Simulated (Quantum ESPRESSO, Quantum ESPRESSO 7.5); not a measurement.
# Complex bands of GaAs (zinc blende type) under compression and tension

How does squeezing or stretching GaAs (zinc blende type) change its quality as a tunnel barrier?

Method: plane-wave DFT, PBE, GBRV ultrasoft pseudopotentials, in Quantum ESPRESSO 7.5.

### 1. The starting structure

It takes space group F-43m (No. 216, cubic). Conventional cell: a = 5.405 Å, b = 5.405 Å, c = 5.405 Å, α = 90.00°, β = 90.00°, γ = 90.00°. Nearest to Ga lie 4 As at 2.34 Å. Nearest to As lie 4 Ga at 2.34 Å. Farther neighbours are not listed.

### 2. SCF with pw.x, a = 5.405 Å

pwcond needs a cell whose third axis lies along the current and stands perpendicular to the other two.

a0.scf.in

```
&control
  prefix = 'a0.scf'
  outdir = './out'
  pseudo_dir = './pseudo'
  calculation = 'scf'
  tprnfor = .true.
/
&system
  ibrav = 0
  nat = 4
  ntyp = 2
  ecutwfc = 40
  ecutrho = 200
  occupations = 'fixed'
  nbnd = 28
/
&electrons
  conv_thr = 1e-09
  mixing_beta = 0.6
  electron_maxstep = 120
/
ATOMIC_SPECIES
  Ga  69.7230  ga_pbe_v1.4.uspp.F.UPF
  As  74.9216  as_pbe_v1.uspp.F.UPF
CELL_PARAMETERS angstrom
  3.82191215231329 0.00000000000000 0.00000000000000
  0.00000000000000 3.82191215231329 0.00000000000000
  0.00000000000000 0.00000000000000 5.40500000000000
ATOMIC_POSITIONS crystal
  Ga  0.000000000000 0.000000000000 0.000000000000
  As  0.500000000000 0.000000000000 0.250000000000
  Ga  0.500000000000 0.500000000000 0.500000000000
  As  0.000000000000 0.500000000000 0.750000000000
K_POINTS automatic
  6 6 6 0 0 0
```

Run with:

```
$ OMP_NUM_THREADS=1 mpirun -n 4 pw.x -nk 4 -in a0.scf.in > a0.scf.out
```

What it wrote:

```text
Program PWSCF v.7.5 starts
[citation notice left out]

     Parallel version (MPI & OpenMP), running on       4 processor cores
     Number of MPI processes:                 4
     Threads/MPI process:                     1

     MPI processes distributed on     1 nodes
[...]
Current dimensions of program PWSCF are:
     Max number of different atomic species (ntypx) = 10
     Max number of k-points (npk) =  40000
     Max angular momentum in pseudopotentials (lmaxx) =  4
     Found identity + ( -0.5000 -0.5000 -0.5000) symmetry
     This is a supercell, fractional translations are disabled
     Message from routine setup:
     using ibrav=0 with symmetry is DISCOURAGED, use correct ibrav instead

     K-points division:     npool     =       4
     Subspace diagonalization in iterative solution of the eigenvalue problem:
     a serial algorithm will be used

     G-vector sticks info
     --------------------
     sticks:   dense  smooth     PW     G-vecs:    dense   smooth      PW
     Sum         829     665    197                25361    18249    3043

     Using Slab Decomposition

     bravais-lattice index     =            0
     lattice parameter (alat)  =       7.2224  a.u.
     unit-cell volume          =     532.7871 (a.u.)^3
     number of atoms/cell      =            4
     number of atomic types    =            2
     number of electrons       =        48.00
     number of Kohn-Sham states=           28
     kinetic-energy cutoff     =      40.0000  Ry
     charge density cutoff     =     200.0000  Ry
     scf convergence threshold =      1.0E-09
     mixing beta               =       0.6000
     number of iterations used =            8  plain     mixing
     Exchange-correlation= SLA  PW   PBE  PBE
                           (   1   4   3   4   0   0   0)

     celldm(1)=   7.222367  celldm(2)=   0.000000  celldm(3)=   0.000000
     celldm(4)=   0.000000  celldm(5)=   0.000000  celldm(6)=   0.000000

     crystal axes: (cart. coord. in units of alat)
               a(1) = (   1.000000   0.000000   0.000000 )
               a(2) = (   0.000000   1.000000   0.000000 )
               a(3) = (   0.000000   0.000000   1.414214 )

     reciprocal axes: (cart. coord. in units 2 pi/alat)
               b(1) = (  1.000000  0.000000  0.000000 )
               b(2) = (  0.000000  1.000000  0.000000 )
               b(3) = (  0.000000  0.000000  0.707107 )

     PseudoPot. # 1 for Ga read from file:
     ./pseudo/ga_pbe_v1.4.uspp.F.UPF
     Pseudo is Ultrasoft + core correction, Zval = 19.0
     Generated by new atomic code, or converted to UPF format
     Using radial grid of  871 points,  6 beta functions with:
                l(1) =   0
                l(2) =   0
                l(3) =   1
                l(4) =   1
                l(5) =   2
                l(6) =   2
     Q(r) pseudized with  8 coefficients,  rinner =    1.250   1.250   1.250
                                                       1.250   1.250

     PseudoPot. # 2 for As read from file:
     ./pseudo/as_pbe_v1.uspp.F.UPF
     Pseudo is Ultrasoft + core correction, Zval =  5.0
     Generated by new atomic code, or converted to UPF format
     Using radial grid of  875 points,  6 beta functions with:
                l(1) =   0
                l(2) =   0
                l(3) =   1
                l(4) =   1
                l(5) =   2
                l(6) =   2
     Q(r) pseudized with  8 coefficients,  rinner =    1.300   1.300   1.300
                                                       1.300   1.300

     atomic species   valence    mass     pseudopotential
     Ga               19.00    69.72300     Ga( 1.00)
     As                5.00    74.92160     As( 1.00)

      8 Sym. Ops. (no inversion) found

   Cartesian axes

     site n.     atom                  positions (alat units)
         1        Ga     tau(   1) = (   0.0000000   0.0000000   0.0000000  )
         2        As     tau(   2) = (   0.5000000   0.0000000   0.3535534  )
         3        Ga     tau(   3) = (   0.5000000   0.5000000   0.7071068  )
         4        As     tau(   4) = (   0.0000000   0.5000000   1.0606602  )

     number of k points=    40
                       cart. coord. in units 2pi/alat
        k(    1) = (   0.0000000   0.0000000   0.0000000), wk =   0.0092593
        k(    2) = (   0.0000000   0.0000000   0.1178511), wk =   0.0185185
        k(    3) = (   0.0000000   0.0000000   0.2357023), wk =   0.0185185
        k(    4) = (   0.0000000   0.0000000  -0.3535534), wk =   0.0092593
        k(    5) = (   0.0000000   0.1666667   0.0000000), wk =   0.0370370
        k(    6) = (   0.0000000   0.1666667   0.1178511), wk =   0.0740741
        k(    7) = (   0.0000000   0.1666667   0.2357023), wk =   0.0740741
        k(    8) = (   0.0000000   0.1666667  -0.3535534), wk =   0.0370370
        k(    9) = (   0.0000000   0.3333333   0.0000000), wk =   0.0370370
        k(   10) = (   0.0000000   0.3333333   0.1178511), wk =   0.0740741
[...]
k(   40) = (  -0.5000000  -0.5000000  -0.3535534), wk =   0.0092593

     Dense  grid:    25361 G-vectors     FFT dimensions: (  36,  36,  45)

     Smooth grid:    18249 G-vectors     FFT dimensions: (  30,  30,  45)

     Estimated max dynamical RAM per process >      49.32 MB

     Estimated total dynamical RAM >     178.71 MB

     Initial potential from superposition of free atoms

     starting charge      45.9995, renormalised to      48.0000
     Starting wfcs are   32 randomized atomic wfcs

     total cpu time spent up to now is        0.9 secs

     per-process dynamical memory:    40.3 Mb

     Self-consistent Calculation

     iteration #  1     ecut=    40.00 Ry     beta= 0.60
     Davidson diagonalization with overlap
     ethr =  1.00E-02,  avg # of iterations =  3.4

     total cpu time spent up to now is        2.1 secs

     total energy              =    -903.58649403 Ry
     estimated scf accuracy    <      13.14888312 Ry

     iteration #  2     ecut=    40.00 Ry     beta= 0.60
[...]
total energy              =    -910.52459624 Ry
     estimated scf accuracy    <       7.73936215 Ry

     iteration #  3     ecut=    40.00 Ry     beta= 0.60
[...]
total energy              =    -911.24277419 Ry
     estimated scf accuracy    <       0.57174570 Ry

     iteration #  4     ecut=    40.00 Ry     beta= 0.60
[...]
total energy              =    -911.25105400 Ry
     estimated scf accuracy    <       0.08528659 Ry

     iteration #  5     ecut=    40.00 Ry     beta= 0.60
[...]
total energy              =    -911.27239646 Ry
     estimated scf accuracy    <       0.00022013 Ry

     iteration #  6     ecut=    40.00 Ry     beta= 0.60
[...]
total energy              =    -911.27277707 Ry
     estimated scf accuracy    <       0.00011191 Ry

     iteration #  7     ecut=    40.00 Ry     beta= 0.60
[...]
total energy              =    -911.27275626 Ry
     estimated scf accuracy    <       0.00005166 Ry

     iteration #  8     ecut=    40.00 Ry     beta= 0.60
[...]
total energy              =    -911.27276879 Ry
     estimated scf accuracy    <       0.00000149 Ry

     iteration #  9     ecut=    40.00 Ry     beta= 0.60
[...]
total energy              =    -911.27276928 Ry
     estimated scf accuracy    <       0.00000058 Ry

     iteration # 10     ecut=    40.00 Ry     beta= 0.60
[...]
total energy              =    -911.27276942 Ry
     estimated scf accuracy    <          4.0E-09 Ry

     iteration # 11     ecut=    40.00 Ry     beta= 0.60
[...]
total energy              =    -911.27276943 Ry
     estimated scf accuracy    <          1.8E-09 Ry

     iteration # 12     ecut=    40.00 Ry     beta= 0.60
[...]
End of self-consistent calculation

          k = 0.0000 0.0000 0.0000 (  2277 PWs)   bands (ev):

   -85.4051 -85.4050 -85.4039 -85.4039 -85.4039 -85.4039  -6.0796  -5.9005
    -5.9005  -5.8998  -5.8274  -5.8210  -5.8210  -5.7808  -5.7796  -5.7591
    -4.6561  -1.4967   1.6270   5.9470   5.9470   9.1422   9.1431   9.1431
    10.3111  10.6711  10.7259  12.8907

          k = 0.0000 0.0000 0.1179 (  2285 PWs)   bands (ev):

   -85.4052 -85.4050 -85.4040 -85.4040 -85.4039 -85.4039  -6.0718  -5.9209
    -5.8955  -5.8955  -5.8267  -5.8267  -5.8239  -5.7831  -5.7783  -5.7605
    -4.5196  -1.9339   2.2135   6.0803   6.0803   8.0714   8.7221   8.7221
    10.3095  11.0044  11.7466  12.5063

          k = 0.0000 0.0000 0.2357 (  2272 PWs)   bands (ev):

   -85.4052 -85.4047 -85.4042 -85.4042 -85.4036 -85.4036  -6.0488  -5.9663
    -5.8816  -5.8816  -5.8418  -5.8418  -5.8144  -5.7906  -5.7745  -5.7642
    -4.1301  -2.7502   3.4684   6.4727   6.4727   6.5091   7.8979   7.8979
    10.5152  11.6785  11.7662  12.9452

          k = 0.0000 0.0000-0.3536 (  2236 PWs)   bands (ev):

   -85.4046 -85.4046 -85.4037 -85.4037 -85.4037 -85.4037  -6.0124  -6.0123
    -5.8619  -5.8619  -5.8619  -5.8619  -5.8021  -5.8021  -5.7693  -5.7693
    -3.5239  -3.5239   4.9486   4.9486   7.0979   7.0979   7.0979   7.0979
    10.9885  10.9885  12.7060  12.7060

          k = 0.0000 0.1667 0.0000 (  2283 PWs)   bands (ev):

   -85.4052 -85.4050 -85.4041 -85.4040 -85.4038 -85.4038  -6.0721  -5.9355
    -5.8949  -5.8908  -5.8368  -5.8261  -5.8133  -5.7818  -5.7799  -5.7641
    -4.3871  -1.4729   1.7341   4.9884   6.1710   7.1340   8.2858   9.0069
    10.6917  11.7778  12.3915  13.0818

          k = 0.0000 0.1667 0.1179 (  2288 PWs)   bands (ev):

   -85.4052 -85.4050 -85.4041 -85.4041 -85.4039 -85.4039  -6.0656  -5.9478
    -5.8910  -5.8905  -5.8403  -5.8318  -5.8117  -5.7813  -5.7801  -5.7644
    -4.2583  -1.8445   2.1614   5.2250   6.2969   6.3318   8.6735   8.6741
    10.8307  11.3462  12.5578  13.5369

[...]
highest occupied, lowest unoccupied level (ev):     9.1431   10.3095

!    total energy              =    -911.27276943 Ry
     estimated scf accuracy    <          1.9E-11 Ry

     The total energy is the sum of the following terms:
     one-electron contribution =    -786.15917120 Ry
     hartree contribution      =     411.90122284 Ry
     xc contribution           =    -160.64311628 Ry
     ewald contribution        =    -376.37170479 Ry

     convergence has been achieved in  12 iterations

     Forces acting on atoms (cartesian axes, Ry/au):

     atom    1 type  1   force =     0.00000000    0.00000000    0.00000000
     atom    2 type  2   force =     0.00000000    0.00000000   -0.00000144
     atom    3 type  1   force =     0.00000000    0.00000000    0.00000000
     atom    4 type  2   force =     0.00000000    0.00000000    0.00000144

     Total force =     0.000002     Total SCF correction =     0.000000
     SCF correction compared to forces is large: reduce conv_thr to get better values

[...]
=------------------------------------------------------------------------------=
   JOB DONE.
=------------------------------------------------------------------------------=
```

Run time: 17 s. Hardware: 4 MPI ranks of Arm Neoverse V1, shared host; peak memory 0.34 GiB; 68 s of CPU time.

Numbers from this step:

| Quantity | Value |
| --- | --- |
| free energy | -12398.4977 eV |
| valence top, on the run's zero | 9.143 eV |
| conduction bottom, on the run's zero | 10.31 eV |
| gap by band count | 1.166 eV |

(Continued in part 2 of 4.)

[Logs are printed without paths, hosts, clocks, repeated set-up lines and the standing remarks that a program may print on its own settings, such as how far it seeks lower states.]

[Hosts, paths, dates, database ids (printed as entryN), source tags and the programs' standing remarks are cut or masked in the printed files.]

[Maps of the electrostatic potential energy from the unnamed code leave out the sawtooth potential of an applied field or a dipole correction, so their vacuum need not be flat; planar profiles and work functions include it.]
